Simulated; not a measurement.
The cell is LuP built on the zincblende prototype; cell and atoms were relaxed with r2SCAN. It is cubic, F-43m (No. 216); a = 6.137 Å in the conventional setting, 28.90 Å³ an atom. Lu is surrounded by 4 P at 2.66 Å; P is surrounded by 4 Lu at 2.66 Å.

5 runs of a PAW code on this cell differ in the functional (and in the settings that go with it). Levels are in eV from each run's valence top; v1 is the last filled band, c1 the first empty one.

Run A, mean stress +1.0 GPa (compression positive):
```
point     v2     v1    c1    c2
    Γ  -0.73  -0.73  3.92  5.00
    X   0.00   0.00  2.44  4.30
    U  -0.92  -0.09  2.79  4.78
```

Run B, mean stress +0.7 GPa (compression positive):
```
point     v2     v1    c1    c2
    Γ  -0.72  -0.72  3.08  3.86
    X   0.00   0.00  1.68  3.31
    U  -0.86  -0.10  1.97  3.78
```

Run C, mean stress +0.6 GPa (compression positive):
```
point     v2     v1    c1    c2
    Γ  -0.74  -0.74  4.93  6.00
    X   0.00   0.00  3.31  5.30
    U  -0.93  -0.09  3.68  5.76
```

Run D, mean stress 0.0 GPa (compression positive):
```
point     v2     v1    c1    c2
    Γ  -0.71  -0.71  3.68  4.28
    X   0.00   0.00  1.98  3.80
    U  -0.84  -0.10  2.29  4.20
```

Run E, mean stress -3.3 GPa (compression positive):
```
point     v2     v1    c1    c2
    Γ  -0.75  -0.75  2.89  3.68
    X   0.00   0.00  1.53  3.12
    U  -0.90  -0.11  1.82  3.63
```

Task: Match the runs to LDA, PBE, r2SCAN, HSE06, r2SCAN0.

Result: A is HSE06, B is PBE, C is r2SCAN0, D is r2SCAN, E is LDA. In order of the gap: LDA 1.53, PBE 1.68, r2SCAN 1.98, HSE06 2.44, r2SCAN0 3.31 eV. The stress vanishes for r2SCAN, which relaxed the cell.

No spin polarisation and no zero-point or thermal motion; the cell was built from a prototype and may be hypothetical.

The runs are scalar-relativistic, without spin-orbit coupling.

The program warns that its thresholds are loose for a hybrid's stress.

The meshes of the hybrids are coarse, so their gaps aren't converged to the digits shown.

Wall times with 2 atoms in the input: LDA single point, 2.3 s; PBE band structure, 3.2 s; r2SCAN single point, 6 s; r2SCAN relaxation, 16 s; PBE relaxation, 16 s; HSE06 single point, 2.3 min; r2SCAN0 single point, 3.4 min. They ran on 2 threads (processor not recorded). Launch command: `dft run input.yaml --threads 2 --pin off --max-ram 2211MiB --backend cpu --events-out ev --progress --plain --runs-dir out`. This isn't a like-for-like benchmark. The program was a development build.
